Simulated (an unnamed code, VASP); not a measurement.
## InSe in two plane-wave programs

One calculation is typed for both programs; each brings its own data sets. How far apart do they land? The cell is taken from a series of runs on this material, whose earlier steps may have relaxed, scaled, displaced or heated it; both programs get it as it stands.

Program: the unnamed code. Level of theory: plane waves, with VASP 6.6.1 beside it; PBEsol. Results are calculated unless marked as measured.

### 1. The structure

The cell holds 8 atoms: 4 In and 4 Se. Its edges and angles: a = 3.957 Å, b = 3.957 Å, c = 50.100 Å, α = 90.0°, β = 90.0°, γ = 120.0°. It derives from In1Se1. Vacuum lies along c.

### 2. VASP: single point, PBEsol, pair 1

With cell and atoms fixed, the geometry can't cause a difference; cores, projectors, grids and the points listed under the comparison can.

Lines of VASP's logs that name or quote its potential files are left out.

Contents of INCAR:

```
SYSTEM = InSe
PREC = Accurate
ENCUT = 400
EDIFF = 1E-06
NELM = 120
ISMEAR = 0
SIGMA = 0.01
LREAL = .FALSE.
ALGO = Normal
GGA = PS
NBANDS = 47
LORBIT = 11
LWAVE = .FALSE.
LCHARG = .FALSE.
ISIF = 2
LDIPOL = .TRUE.
IDIPOL = 3
DIPOL = 0.5 0.5 0.5
LVHAR = .TRUE.
LASPH = .TRUE.
GGA_COMPAT = .FALSE.
EFERMI = MIDGAP
NELMDL = -8
KPAR = 2
```

Contents of POSCAR:

```
InSe
1.0
    3.9571660273      0.0000000000      0.0000000000
   -1.9785830136      3.4270063066      0.0000000000
    0.0000000000      0.0000000000     50.1000000000
In Se
4 4
Direct
    0.3333333333      0.6666666667      0.4467282312
    0.3333333333      0.6666666667      0.3917902105
    1.0000000000      0.0000000000      0.6082083365
    1.0000000000      0.0000000000      0.5532742496
    0.6666666666      0.3333333334      0.4725205434
    0.6666666666      0.3333333334      0.3659201593
    0.3333333333      0.6666666667      0.6340798407
    0.3333333333      0.6666666667      0.5275149066
```

Contents of KPOINTS:

```
Automatic mesh
0
Gamma
9 9 1
0 0 0
```

Potentials, in the order of the species: In_d and Se (PBE family, release 64).

Command:

```bash
$ mpirun -np 2 vasp_std
```

Numbers of over 12 decimals in the logs are rounded to 6 here.

What it wrote:

```text
[banner, memory and clock lines left out]
running    2 mpi-ranks, on    1 nodes
 distrk:  each k-point on    1 cores,    2 groups
 distr:  one band on    1 cores,    1 groups

 POSCAR found type information on POSCAR InSe
 POSCAR found :  2 types and       8 ions
|                                                                             |
|               ----> ADVICE to this user running VASP <----                  |
|                                                                             |
|     You enforced a specific xc type in the INCAR file but a different       |
|     [... a line on the potential file left out ...]
|     I HOPE YOU KNOW WHAT YOU ARE DOING!                                     |
|                                                                             |

 LDA part: xc-table for (Slater+PW92), standard interpolation
|                                                                             |
|           W    W    AA    RRRRR   N    N  II  N    N   GGGG   !!!           |
|           W    W   A  A   R    R  NN   N  II  NN   N  G    G  !!!           |
|           W    W  A    A  R    R  N N  N  II  N N  N  G       !!!           |
|           W WW W  AAAAAA  RRRRR   N  N N  II  N  N N  G  GGG   !            |
|           WW  WW  A    A  R   R   N   NN  II  N   NN  G    G                |
|           W    W  A    A  R    R  N    N  II  N    N   GGGG   !!!           |
|                                                                             |
|     One of the lattice vectors is very long (>50 A), but AMIN is rather     |
|     large. This can spoil convergence since charge sloshing might occur     |
|     along the long lattice vector. If problems with convergence are         |
|     observed, try to decrease AMIN to a smaller value (e.g. 0.01).          |
|     Note: This warning only applies if the self-consistency cycle is        |
|     used.                                                                   |
|                                                                             |

 POSCAR, INCAR and KPOINTS ok, starting setup
 FFT: planning ... GRIDC
 FFT: planning ... GRID_SOFT
 FFT: planning ... GRID
 WAVECAR not read
 entering main loop
       N       E                     dE             d eps       ncg     rms          rms(c)
DAV:   1     0.602719153726E+03    0.60272E+03   -0.27701E+04  1360   0.110E+03
DAV:   2     0.402375081965E+02   -0.56248E+03   -0.55114E+03  1344   0.308E+02
DAV:   3    -0.293101278054E+02   -0.69548E+02   -0.68931E+02  1410   0.144E+02
DAV:   4    -0.319573099057E+02   -0.26472E+01   -0.26404E+01  1339   0.321E+01
DAV:   5    -0.320512366998E+02   -0.93927E-01   -0.93912E-01  1529   0.562E+00
DAV:   6    -0.320551587333E+02   -0.39220E-02   -0.39220E-02  1819   0.104E+00
DAV:   7    -0.320552297993E+02   -0.71066E-04   -0.71065E-04  1801   0.130E-01
DAV:   8    -0.320552319202E+02   -0.21210E-05   -0.21209E-05  1507   0.202E-02    0.952E+00
DAV:   9    -0.311885404020E+02    0.86669E+00   -0.15298E+00  1434   0.179E+01    0.580E+00
DAV:  10    -0.311265076617E+02    0.62033E-01   -0.10301E+00  1651   0.687E+00    0.111E+00
DAV:  11    -0.311130878263E+02    0.13420E-01   -0.11637E-01  1651   0.395E+00    0.866E-01
DAV:  12    -0.311131921163E+02   -0.10429E-03   -0.20072E-02  1480   0.825E-01    0.355E-01
DAV:  13    -0.311129563636E+02    0.23575E-03   -0.20867E-03  1625   0.529E-01    0.122E-01
DAV:  14    -0.311129453375E+02    0.11026E-04   -0.67540E-04  1640   0.197E-01    0.406E-02
[...]
DAV:  21    -0.311131599339E+02   -0.60928E-04   -0.42220E-06   997   0.986E-03    0.152E-03
DAV:  22    -0.311131682471E+02   -0.83133E-05   -0.33594E-07   952   0.539E-03    0.107E-03
DAV:  23    -0.311131762300E+02   -0.79829E-05   -0.88258E-08   822   0.303E-03    0.727E-04
DAV:  24    -0.311131889894E+02   -0.12759E-04   -0.19792E-07   884   0.440E-03    0.551E-04
DAV:  25    -0.311131936433E+02   -0.46539E-05   -0.68549E-08   867   0.169E-03    0.654E-04
DAV:  26    -0.311131964885E+02   -0.28452E-05   -0.33572E-08   844   0.122E-03    0.547E-04
DAV:  27    -0.311131983077E+02   -0.18192E-05   -0.31906E-08   852   0.122E-03    0.244E-04
DAV:  28    -0.311131991888E+02   -0.88107E-06   -0.88005E-09   774   0.605E-04
   1 F= -.31113199E+02 E0= -.31113199E+02  d E =0.000000E+00
```

From OUTCAR (step 2):

```text
ion  position               nearest neighbor table
   1  0.333  0.667  0.447-   5 2.62   5 2.62   5 2.62   2 2.75
   2  0.333  0.667  0.392-   6 2.63   6 2.63   6 2.63   1 2.75
   3  0.000  0.000  0.608-   7 2.63   7 2.63   7 2.63   4 2.75
   4  0.000  0.000  0.553-   8 2.62   8 2.62   8 2.62   3 2.75
   5  0.667  0.333  0.473-   1 2.62   1 2.62   1 2.62
   6  0.667  0.333  0.366-   2 2.63   2 2.63   2 2.63
   7  0.333  0.667  0.634-   3 2.63   3 2.63   3 2.63
   8  0.333  0.667  0.528-   4 2.62   4 2.62   4 2.62

  LATTYP: Found a hexagonal cell.
 ALAT       =     3.9571660273
 C/A-ratio  =    12.6605756884

 Subroutine GETGRP returns: Found  6 space group operations
 (whereof  6 operations were pure point group operations)

The static configuration has the point symmetry C_3v.

 Found     12 irreducible k-points:

   k-points           NKPTS =     12   k-points in BZ     NKDIM =     12   number of bands    NBANDS=     47

   dimension x,y,z NGX =    28 NGY =   28 NGZ =  336
   dimension x,y,z NGXF=    56 NGYF=   56 NGZF=  672

   ENCUT  =  400.0 eV  29.40 Ry    5.42 a.u.   6.45  6.45 81.70*2*pi/ulx,y,z

   NELECT =      76.0000    total number of electrons

 k-points in reciprocal lattice and weights: Automatic mesh
   0.00000000  0.00000000  0.00000000       0.012
   0.11111111 -0.00000000  0.00000000       0.074
   0.22222222 -0.00000000  0.00000000       0.074
   0.33333333 -0.00000000  0.00000000       0.074
   0.44444444 -0.00000000  0.00000000       0.074
   0.11111111  0.11111111  0.00000000       0.074
   0.22222222  0.11111111  0.00000000       0.148
   0.33333333  0.11111111  0.00000000       0.148
   0.44444444  0.11111111  0.00000000       0.074
   0.22222222  0.22222222  0.00000000       0.074
   0.33333333  0.22222222  0.00000000       0.148
   0.33333333  0.33333333  0.00000000       0.025

 dipolmoment           0.000000      0.000000      0.001130 electrons x Angstroem

 average (electrostatic) potential at core
       1-103.0724       2-103.0528       3-103.0340       4-103.0530       5 -60.1213
       6 -60.0441       7 -60.0277       8 -60.1083

 E-fermi :  -1.8757

 k-point     1 :       0.0000    0.0000    0.0000
  band No.  band energies     occupation
    ...
     34      -3.1858      2.00000
     35      -3.1858      2.00000
     36      -3.1164      2.00000
     37      -3.1164      2.00000
     38      -2.5395      2.00000
     39      -1.3165      0.00000
     40      -0.5205      0.00000
     41       0.0887      0.00000
     42       0.2012      0.00000
     43       2.2815      0.00000
    ...

 k-point     2 :       0.1111   -0.0000    0.0000
  band No.  band energies     occupation
    ...
     34      -3.3706      2.00000
     35      -3.3364      2.00000
     36      -3.2376      2.00000
     37      -3.1021      2.00000
     38      -2.4348      2.00000
     39      -0.6250      0.00000
     40      -0.1444      0.00000
     41       0.7093      0.00000
     42       0.7213      0.00000
     43       1.6919      0.00000
    ...

 k-point     3 :       0.2222   -0.0000    0.0000
  band No.  band energies     occupation
    ...
     34      -3.7257      2.00000
     35      -3.6781      2.00000
     36      -3.5362      2.00000
     37      -3.0420      2.00000
     38      -2.6398      2.00000
     39      -0.0842      0.00000
     40       0.0946      0.00000
     41       0.2489      0.00000
     42       0.5111      0.00000
     43       1.9042      0.00000
    ...

  Total        2.0452307      2.0452307      1.6349052      0.0000000      0.0000000      0.0000000
  in kB        4.8229858      4.8229858      3.8553718      0.0000000      0.0000000      0.0000000
  external PRESSURE =       4.5004478 kB  Pullay stress =       0.0000000 kB

  energy-cutoff  :      400.00
  volume of cell :      679.42
      direct lattice vectors                 reciprocal lattice vectors
     3.957166027  0.000000000  0.000000000     0.252706102  0.145899936  0.000000000
    -1.978583014  3.427006307  0.000000000     0.000000000  0.291799872  0.000000000
     0.000000000  0.000000000 50.100000000     0.000000000  0.000000000  0.019960080

 POSITION                                       TOTAL-FORCE (eV/Angst)
 -----------------------------------------------------------------------------------
     -0.00000      2.28467     22.38108        -0.000000      0.000000     -0.057984
     -0.00000      2.28467     19.62869         0.000000     -0.000000     -0.033496
      0.00000      0.00000     30.47124        -0.000000      0.000000      0.032718
      0.00000      0.00000     27.71904         0.000000     -0.000000      0.054213
      1.97858      1.14234     23.67328         0.000000     -0.000000      0.022436
      1.97858      1.14234     18.33260         0.000000     -0.000000     -0.083869
     -0.00000      2.28467     31.76740         0.000000     -0.000000      0.084433
     -0.00000      2.28467     26.42850        -0.000000      0.000000     -0.018450
 -----------------------------------------------------------------------------------
    total drift:                                0.000001     -0.000002     -0.002422

  FREE ENERGIE OF THE ION-ELECTRON SYSTEM (eV)
  ---------------------------------------------------
  free  energy   TOTEN  =       -31.1131991888 eV

  energy  without entropy=      -31.1131991888  energy(sigma->0) =      -31.11319919

 vacuum level on the upper side and lower side of the slab         3.169         3.154

 total charge
# of ion       s       p       d       tot
------------------------------------------
    1        0.859   0.698   9.888  11.445
    2        0.857   0.697   9.888  11.442
    3        0.857   0.697   9.888  11.442
    4        0.860   0.701   9.887  11.448
    5        1.478   2.330   0.026   3.834
    6        1.473   2.338   0.023   3.834
    7        1.473   2.337   0.023   3.834
    8        1.477   2.331   0.027   3.835
--------------------------------------------------
tot          9.334  12.129  39.651  61.114

[... 3 further parts left out ...]
```

### 3. The unnamed code: single point, PBEsol, pair 1

The unnamed code runs on its PAW soft_1 files.

The same cell, functional and mesh now go to the unnamed code, which takes its cutoff from its data sets.

Contents of input.yaml:

```yaml
crystal:
  lattice:
    - [3.9571660273, 0.0, 0.0]
    - [-1.9785830136, 3.4270063066, 0.0]
    - [0.0, 0.0, 50.1]
  atoms:
    - { symbol: In, position: [0.3333333333, 0.6666666667, 0.4467282312] }
    - { symbol: In, position: [0.3333333333, 0.6666666667, 0.3917902105] }
    - { symbol: Se, position: [0.6666666667, 0.3333333333, 0.4725205434] }
    - { symbol: Se, position: [0.6666666667, 0.3333333333, 0.3659201593] }
    - { symbol: In, position: [0.0, 0.0, 0.6082083365] }
    - { symbol: In, position: [0.0, 0.0, 0.5532742496] }
    - { symbol: Se, position: [0.3333333333, 0.6666666667, 0.6340798407] }
    - { symbol: Se, position: [0.3333333333, 0.6666666667, 0.5275149066] }
  periodic: [true, true, false]
kpoints:
  mp_grid: { grid: [9, 9, 1] }
hamiltonian:
  xc: pbesol
  pseudopotentials: { kind: paw, paw: { folder: soft_1 }, xc_functional: pbe }
scf:
  occupations: { method: fixed }
  n_extra_bands: 6
output:
  eigenvalues: true
  forces: true
  stress: true
  band_densities: [{ e_range: [-0.08, 0] }, { e_range: [1.07, 1.2] }]
  volumetric_format: npy
```

Command:

```bash
$ dft run input.yaml --threads 2 --pin off --max-ram 92160MiB --backend cuda --events-out ev --progress --plain --runs-dir out --devices 1 --max-vram 13GiB
```

What it wrote:

```text
scf.n_extra_bands = 6 over 58 filled bands (N_el = 116.0): the run solves 64 bands
GPUs: using 1 of 1 available (devices: 1).
Engine: dft, x86_64-unknown-linux-gnu
Pseudopotentials: kind: paw
Pseudopotential: In, paw, valence charge 13, recommended cutoff 420 eV (normal), soft_1/In.paw
Pseudopotential: Se, paw, valence charge 16, recommended cutoff 420 eV (normal), soft_1/Se.paw
Functional definition: PBEsol
  exchange = pbesol_x
  correlation = pbesol_c
device memory: the entry about to start is reckoned to put 4.9 GiB on a device that reports 43.2 GiB free (of which the cap on the GPU budget leaves the run 13.0 GiB)
GPU FFT provider: cuFFT
GPU libraries: cuBLAS 13.8.2, cuFFT 12.4.0, cuSOLVER 12.3.4
Crystal: 8 atoms, lattice volume = 679.418 Å³
Basis set: ecut = 420 eV, 13463 PW (Γ), exchange–correlation on 54×54×720 points (8 copies of the dense FFT grid, shifted against one another)
Bands: 64, of which v1, the nominal top of the filled ones, is band 58 counted from 1 (57 counted from 0)
Symmetry: 6 space group operations
Space group: P3m1 (ITA 156), of the structure as read, at distance tolerance 8.8e-5 Å
k-points: 12 of 81 (time reversal used)
Non-local potential: In, projectors of the file, l = 0: 2, l = 1: 2, l = 2: 2, l = 3: 1
Non-local potential: Se, projectors of the file, l = 0: 2, l = 1: 2, l = 2: 3, l = 3: 1
PAW form: soft (Blöchl's): semilocal exchange-correlation on the pseudo side does not see the compensation charge
PAW frozen core: In, regenerated for the run's functional, and the local potential with it (the file was generated under x = pbe(κ = 0.804, μ = 0.219515), c = pbe(β = 0.066725))
PAW frozen core: Se, regenerated for the run's functional, and the local potential with it (the file was generated under x = pbe(κ = 0.804, μ = 0.219515), c = pbe(β = 0.066725))
PAW one-centre angular grid: In, 590 points (default); XC on 64 Gauss nodes
PAW one-centre angular grid: Se, 590 points (default); XC on 64 Gauss nodes
Initial density: superposition of atomic densities (neutral atoms: chi_scale 0, normalization atom)
Initial wavefunctions: pseudopotential atomic-orbital guess
GPU buffer pool allocated for 262440 grid points (all kernels)
GPU transforms: local potential and band sums: pruned to the plane-wave sphere, on 25×27×360
Functional: x = pbesol(κ = 0.804, μ = 0.123457), c = pbesol(β = 0.046)
iter 1 solved again at ethr=2.91e-3 eV; its pass at ethr=3.10e-3 eV (dr2=3.37e0 eV) is discarded
SCF iter   1: F=—  HF=-43803.427074 eV  |F-HF|=—  |Δ(HF+E_count)|=         —  Δρ=1.68e-2  dr2=3.39e0  ethr=2.91e-3  ⟨swp⟩=1.0  Hψ=3918  notcnv=0  defer=30
preconditioner: auto → Resta (q_TF=auto, 2.032 Å⁻¹)  ε∞=2.0  [insulator: Δε(μ)=1.277 eV  Ē_g=12.504 eV  n_scr=110 (ndim 8)  ℏωp=12.4 eV  f_vac=0.661  ε∞_Penn≈2.0  vacuum switching on, ρ_ref=1.1e-2 e/Å³]
SCF iter   2: F=—  HF=-43802.632854 eV  |F-HF|=—  |Δ(HF+E_count)|=   7.94e-1  Δρ=8.37e-3  dr2=7.45e-1  ethr=2.91e-3  ⟨swp⟩=4.5  Hψ=1461  notcnv=0  defer=48
SCF iter   3: F=—  HF=-43802.536452 eV  |F-HF|=—  |Δ(HF+E_count)|=   9.64e-2  Δρ=4.36e-3  dr2=1.89e-1  ethr=6.42e-4  ⟨swp⟩=3.8  Hψ=1465  notcnv=0  defer=48
SCF iter   4: F=—  HF=-43802.513494 eV  |F-HF|=—  |Δ(HF+E_count)|=   2.30e-2  Δρ=1.19e-3  dr2=2.01e-2  ethr=1.63e-4  ⟨swp⟩=3.6  Hψ=1212  notcnv=0  defer=48
SCF iter   5: F=—  HF=-43802.517280 eV  |F-HF|=—  |Δ(HF+E_count)|=   3.79e-3  Δρ=6.87e-4  dr2=4.49e-2  ethr=1.74e-5  ⟨swp⟩=4.8  Hψ=1274  notcnv=0  defer=48
SCF iter   6: F=—  HF=-43802.512654 eV  |F-HF|=—  |Δ(HF+E_count)|=   4.63e-3  Δρ=2.28e-4  dr2=4.03e-4  ethr=1.74e-5  ⟨swp⟩=3.8  Hψ=1028  notcnv=0  defer=48
SCF iter   7: F=—  HF=-43802.513097 eV  |F-HF|=—  |Δ(HF+E_count)|=   4.43e-4  Δρ=1.39e-4  dr2=1.29e-3  ethr=3.48e-7  ⟨swp⟩=3.1  Hψ=1668  notcnv=0  defer=48
SCF iter   8: F=—  HF=-43802.513089 eV  |F-HF|=—  |Δ(HF+E_count)|=   7.93e-6  Δρ=7.29e-5  dr2=7.95e-5  ethr=3.48e-7  ⟨swp⟩=2.7  Hψ=972  notcnv=0  defer=48
SCF iter   9: F=—  HF=-43802.513271 eV  |F-HF|=—  |Δ(HF+E_count)|=   1.82e-4  Δρ=2.35e-5  dr2=6.71e-6  ethr=6.85e-8  ⟨swp⟩=3.1  Hψ=1338  notcnv=0  defer=48
SCF iter  10: F=—  HF=-43802.513275 eV  |F-HF|=—  |Δ(HF+E_count)|=   3.32e-6  Δρ=9.40e-6  dr2=1.47e-6  ethr=5.78e-9  ⟨swp⟩=2.6  Hψ=1331  notcnv=0  defer=48
SCF iter  11: F=—  HF=-43802.513275 eV  |F-HF|=—  |Δ(HF+E_count)|=   1.05e-7  Δρ=3.07e-6  dr2=3.37e-7  ethr=1.27e-9  ⟨swp⟩=2.7  Hψ=1462  notcnv=0  defer=48
SCF iter  12: F=-43802.513275 eV  HF=-43802.513275 eV  |F-HF|=1.75e-8  |Δ(HF+E_count)|=   3.49e-8  Δρ=1.28e-6  dr2=2.93e-8  ethr=8.62e-11  ⟨swp⟩=20.5  Hψ=4919  notcnv=0
SCF 1 converged in 12 iterations: F = -43802.513275 eV  dr2 = 2.93e-8
  greatest PAW one-centre occupation: 1.000 electrons in one spin orbital (limit 2), on the Se atom at site 7 (counted from 0), in its partial waves of l = 2
device memory: the entry about to start is reckoned to put 3.1 GiB on a device that reports 43.2 GiB free (of which the cap on the GPU budget leaves the run 13.0 GiB)
NSCF: frozen V_eff on 12 k-points
SCF converged after 12 iterations
Free energy (F): -43802.513275 eV
Harris-Foulkes:  -43802.513275 eV  (|F-HF|=1.75e-8)
Internal energy: -43802.513275 eV  (E = F + TS)
E sigma→0 (E₀):  -43802.513275 eV
Fermi energy:    -5.600127 eV
--- Per-component energies (eV) ---
  E_band       = -3278.222839
  E_kinetic    = 1320.051405
  E_local      = -662064.528115  (includes V_loc(G=0)·N_el)
  E_nonlocal   = -96.638224
  E_hartree    = 330074.958469
  E_xc         = -904.798762
  E_vxc        = -719.466012  (∫ρ·V_xc dr)
  E_paw        = -24898.006987  (= ΣΔE_a)
  E_vpaw       = -1867.551713  (= ΣTr[D̂ρ^β])
  E_aug_tail   = -0.000910  (compensation charges beyond the density's cutoff)
  E_ewald      = 312761.472427
  E_core_change = 4.977421  (= ΣΔE_core)
  E_smearing   = -0.000000  (= −TS)
  E_closure    = 0.000000  (closes the sum)
  Σ components = -43802.513275   (vs F -43802.513275, Δ=0.00e0)
--- Forces (eV/Å), atoms counted from 1 ---
  atom   1  In    -0.00000000     0.00000000    -0.03669541
  atom   2  In     0.00000000    -0.00000000    -0.05225853
  atom   3  Se    -0.00000000    -0.00000000     0.00258625
  atom   4  Se    -0.00000000    -0.00000000    -0.06384707
  atom   5  In    -0.00000000    -0.00000000     0.05200430
  atom   6  In    -0.00000000    -0.00000000     0.03399636
  atom   7  Se     0.00000000     0.00000000     0.06375453
  atom   8  Se     0.00000000     0.00000000     0.00047768
  max |Σ_I F_I| component: 1.81e-5 eV/Å
--- 2D stress c σ (N/m, compression-positive) ---
        2.352696       0.000000       0.000000
        0.000000       2.352696       0.000000
        0.000000       0.000000       0.000000
  P = ½ c Tr σ = 2.3527 N/m
--- Band table (eV; the first three rows and the last of 12) ---
  k-point 0: bands = [... 54 lower, -6.3459, -6.2757, -6.2757, -5.7038, -4.4725, -3.6777, -3.0659, -2.9489, ... 2 higher]
  k-point 1: bands = [... 54 lower, -6.4961, -6.3966, -6.2648, -5.6001, -3.7836, -3.3027, -2.4444, -2.4331, ... 2 higher]
  k-point 2: bands = [... 54 lower, -6.8370, -6.6943, -6.2061, -5.8053, -3.2433, -3.0644, -2.9087, -2.6457, ... 2 higher]
  k-point 11: bands = [... 54 lower, -7.4979, -7.3441, -7.1558, -6.9264, -3.6539, -3.5295, -2.7754, -2.7305, ... 2 higher]
--- Band densities, each state counted as filled ---
  window                                       electrons  max residual (eV)  cut levels
  e_range: [-0.08, 0]                           0.148148             1.1e-6           0
  e_range: [1.07, 1.2]                          0.024691             5.8e-7           0
```

It took 9.9 s on 1 × NVIDIA H100 80GB HBM3 (shared by up to 6 runs) with 2 threads of AMD EPYC 7R13 (Zen 3), shared host; peak memory 1.3 GiB.

In the SCF lines HF is the Harris–Foulkes energy and dr2 the Hartree energy of the density residual, in eV; the loop may stop once dr2 is under the threshold and the program's other checks hold. Hψ counts applications of the Hamiltonian.

(Continued in part 2 of 2.)

[Lines on the potential files, build, host, timing and source positions are cut from VASP's logs without a mark.]

[Logs are printed without paths, hosts, clocks, repeated set-up lines and the standing remarks that a program may print on its own settings, such as how far it seeks lower states.]

[Hosts, paths, dates, database ids (printed as entryN), source tags and the programs' standing remarks are cut or masked in the printed files.]

[VASP runs that did not converge can be left out without a line of their own.]
